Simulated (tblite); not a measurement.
Settings test, tblite on BeS

Simulated with tblite 0.8.0. This is a test of settings. The cell was built from a prototype and was relaxed with r2SCAN in plane waves (unnamed code). Not every such cell is a known phase. All runs are without spin polarisation.

The symmetry is P6_3/mmc (No. 194, hexagonal); a = 3.300 Å, c = 5.255 Å in the conventional setting, 12.39 Å³ an atom. Be is surrounded by 6 S at 2.31 Å; S is surrounded by 6 Be at 2.31 Å.

The base run uses GFN2-xTB on a cluster of 72 atoms.

```python
import json
from ase import Atoms
from ase.build import make_supercell
from ase.units import Bohr, GPa, Hartree
from tblite.interface import Calculator

atoms = Atoms(['Be', 'Be', 'S', 'S'],
              cell=[[3.300236, 0.0, 0.0], [-1.650118, 2.858088, 0.0], [0.0, 0.0, 5.255222]],
              scaled_positions=[[0.0, -0.0, -0.0], [-0.0, -0.0, 0.5], [0.333333, 0.666667, 0.25], [0.666667, 0.333333, 0.75]],
              pbc=True)
cluster = make_supercell(atoms, [[3, 0, 0], [0, 3, 0], [0, 0, 2]])
calc = Calculator('GFN2-xTB', cluster.numbers, cluster.positions / Bohr, lattice=cluster.cell[:] / Bohr, periodic=cluster.pbc)
calc.set('temperature', 0.02 / Hartree)
calc.set('max-iter', 150)
res = calc.singlepoint()
levels = res.get('orbital-energies') * Hartree
nv = round(res.get('orbital-occupations').sum() / 2)
cells = len(cluster) // len(atoms)
out = {'energy_per_cell': res.get('energy') * Hartree / cells, 'homo': levels[nv - 1], 'lumo': levels[nv],
       'stress': (-res.get('virial') * Hartree / cluster.get_volume() / GPa).tolist(), 'charges': res.get('charges')[:len(atoms)].tolist(), 'electrons': 2 * nv / cells}
json.dump(out, open('results.json', 'w'))
for key, value in out.items():
    print(key, value)
```

Command: `python run.py`. It took 8.7 s on 1 thread of Arm Neoverse V1, with other jobs on the host, peak memory 0.14 GiB.

It converged with a gap of 3.54 eV and a pressure of 17.17 GPa (positive in compression). xTB was fitted to molecules, so gaps, charges and pressures of solids can be far off.

Each further run moved one setting: mixer-damping (damping of the charge mixer); temperature (electronic temperature in eV); max-iter (limit on cycles); cluster (size of the cluster in conventional cells). Changes are from the base run, which isn't itself converged in every setting; energies of another Hamiltonian, functional, basis or charge aren't compared, and those at a high electronic temperature are mostly its entropy term.

```tsv
setting	how it ended	gap change (eV)	energy change (meV/atom)	pressure change (GPa)	time (s)
mixer-damping = 0.7	converged	0.00	0.0	0.00	8.7
mixer-damping = 0.1	converged	0.00	0.0	0.00	8.6
temperature = 0.1	converged	0.00	0.0	0.00	8.7
max-iter = 5 (poor on purpose)	not converged	–	–	–	8.1
cluster = 1x1x1 (poor on purpose)	converged	-1.91	3738.8	54.88	1.1
```

mixer-damping = 0.7 changes nothing that matters here. mixer-damping = 0.1 changes nothing that matters here. temperature = 0.1 changes nothing that matters here. With max-iter = 5 the cycle ended unconverged.

The end of the log, shortened, for max-iter = 5:

```
------------------------------------------------------------
  cycle        total energy    energy error   density error
------------------------------------------------------------
      1     -115.4196477198  -1.1576368E+02   4.5500971E-01
      2      286.1391614349   4.0155881E+02   1.2171228E+00
      3     -140.8032168997  -4.2694238E+02   2.3347658E-01
      4     -130.1325700466   1.0670647E+01   2.1722671E-01
      5     -138.2543197666  -8.1217497E+00   1.3495416E-01
------------------------------------------------------------
 total:                                   7.567 sec
tblite.exceptions.TBLiteRuntimeError: SCF not converged in 5 cycles
```
